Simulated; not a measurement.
Level of theory: DFT PBE, scalar-relativistic, plane waves, PAW. All cells share a 420 eV cutoff and Γ-centred k meshes spaced at most about 0.3 Å⁻¹ (2π included). No spin polarisation.

Each guess is relaxed in cell and atoms at zero pressure, on a coarse mesh first where it starts far from rest and then on a converged one. The steps can't lower the symmetry of the start, but it can rise. Energies are static (0 K, no zero-point motion).

Two unrelaxed guesses for YGaF₄:

Guess 1.

```yaml
crystal:
  lattice:
    - [3.54713, -3.54713, 0.00000]
    - [3.54713, 3.54713, 0.00000]
    - [0.00000, 0.00000, 3.26066]
  atoms:
    - { symbol: Y, position: [0.50000, 0.50000, 0.50000] }
    - { symbol: Ga, position: [0.00000, 0.00000, 0.00000] }
    - { symbol: F, position: [0.69500, 0.30500, 0.00000] }
    - { symbol: F, position: [0.30500, 0.69500, 0.00000] }
    - { symbol: F, position: [0.80500, 0.80500, 0.50000] }
    - { symbol: F, position: [0.19500, 0.19500, 0.50000] }
```

Guess 2.

```yaml
crystal:
  lattice:
    - [3.38562, 0.00000, 0.00000]
    - [-1.69281, 2.93204, 0.00000]
    - [0.00000, 0.00000, 7.31295]
  atoms:
    - { symbol: Y, position: [0.00000, 0.00000, 0.50000] }
    - { symbol: Ga, position: [0.00000, 0.00000, 0.00000] }
    - { symbol: F, position: [0.33333, 0.66667, 0.25000] }
    - { symbol: F, position: [0.33333, 0.66667, 0.75000] }
    - { symbol: F, position: [0.66667, 0.33333, 0.25000] }
    - { symbol: F, position: [0.66667, 0.33333, 0.75000] }
```

Question: Which guess leads to the lower structure, and by how much?

Answer: Guess 1 ends lower, by 0.58 eV/atom. Guess 1: Cmmm at 13.7 Å³/atom → Cmmm at 19.8 Å³/atom; Guess 2: P6/mmm at 12.1 Å³/atom → P6/mmm at 13.7 Å³/atom. Counting F atoms around Ga and Y (those within 1.25 times the shortest such distance or 1.15 times the sum of covalent radii; a plus sign parts nearer from farther groups; the shortest distance is added where it is long for a bond), the end of guess 1 has Y 6, Ga 4+2 from 2.5 Å and the end of guess 2 has Y 12, Ga 12 from 2.9 Å. End of guess 1. Conventional cell: a = 7.887 Å, b = 8.381 Å, c = 3.593 Å. Y is surrounded by 6 F at 2.15–2.24 Å; Ga has 4 F at 2.54 Å and 2 F at 2.85 Å (long contacts); F on a site of symmetry m2m is surrounded by 2 Y at 2.24 Å, 1 F at 2.68 Å and 1 Ga at 2.85 Å; 1 more site not described. End of guess 2. Conventional cell: a = 3.888 Å, c = 6.284 Å. Around Y lie 12 F at 2.56 Å and 2 Ga at 3.14 Å; Ga has 12 F at 2.95 Å and 2 Y at 3.14 Å; F is surrounded by 3 F at 2.24 Å, 1 F at 2.46 Å, 3 Y at 2.56 Å and 3 Ga at 2.95 Å.

Ends held by symmetry can be saddle points. Weakly bound directions are ill-defined at this level, which has no dispersion term (Cmmm), and this can change margins and order among such cells.
